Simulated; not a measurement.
## What a trial cell of Mo₂W₃ relaxes into

Level of theory: DFT PBE, scalar-relativistic, plane waves, PAW. Cutoff 420 eV, Gaussian smearing, Γ-centred meshes. Cell and atoms relax first on a coarse mesh, the cell is then made exact in the group found at 0.06 to 0.08 Å, and last on a converged mesh; the steps can't lower the symmetry of their start. No spin polarisation.

This trial cell of Mo₂W₃ was written down by chemical analogy (R-3m, No. 166). Its size is a guess.

```
CELL_PARAMETERS angstrom
2.26250 1.30625 4.61867
-2.26250 1.30625 4.61867
0.00000 -2.61251 4.61867
ATOMIC_POSITIONS crystal
Mo 0.60000 0.60000 0.60000
Mo 0.40000 0.40000 0.40000
W 0.20000 0.20000 0.20000
W 0.00000 0.00000 0.00000
W 0.80000 0.80000 0.80000
```

Energies over the elements count from the elements' standard structures at the same level, with no fitted energy shifts.

Question: Which structure results?

Answer: The symmetry stays R-3m (No. 166). The volume per atom shrinks by 2.4 %, from 16.4 to 16.0 Å³. The shortest distance goes from 2.77 Å (Mo–W, Mo–Mo and W–W) to 2.75 Å (Mo–W). Conventional cell: a = 4.489 Å, c = 13.742 Å. Around Mo lie 7 W at 2.75 Å, 1 Mo at 2.75 Å, 3 Mo at 3.17 Å and 3 W at 3.18 Å; W on a site of symmetry 3m has 4 Mo at 2.75 Å, 4 W at 2.75 Å, 3 W at 3.17 Å and 3 Mo at 3.18 Å; W on a site of symmetry -3m is surrounded by 6 Mo at 2.75 Å, 2 W at 2.75 Å and 6 W at 3.17 Å.

Space group R-3m:H (No. 166). a = 4.489 Å, b = 4.489 Å, c = 13.742 Å, α = 90.00°, β = 90.00°, γ = 120.00°
```csv
atom,site,symmetry,x,y,z
Mo,6c,3m,0.6667,0.3333,0.9334
W,6c,3m,0.3333,0.6667,0.8668
W,3a,-3m,0.0000,0.0000,0.0000
```

Question: Give its energy and gap.

Answer: The formation energy is 0.00 eV/atom and the gap on the 12×12×12 mesh of the 5-atom cell is 0 eV (a metal).

The formation energy is too near zero to say whether this cell lies below the elements.

The last run used Gaussian smearing of 0.10 eV. For metals, differences of a few meV/atom aren't resolved. Spin–orbit coupling, which can matter for W, is left out. Symmetry constrained the relaxation, so the result can be a saddle point.

Wall time of the runs with 5 atoms in the input, where recorded: PBE single point, 40 s; PBE cell relaxation (2 runs), 24 s to 4.4 min each. They ran on one thread of Intel Xeon at 2.5 GHz (Skylake/Cascade Lake). Launch command: `dft run input.yaml --threads 1 --pin off --max-ram 2560MiB --backend cpu --events-out ev --progress --plain --runs-dir out`. Each time covers all that its run computed. The hosts were shared with other jobs. The program was a development build.
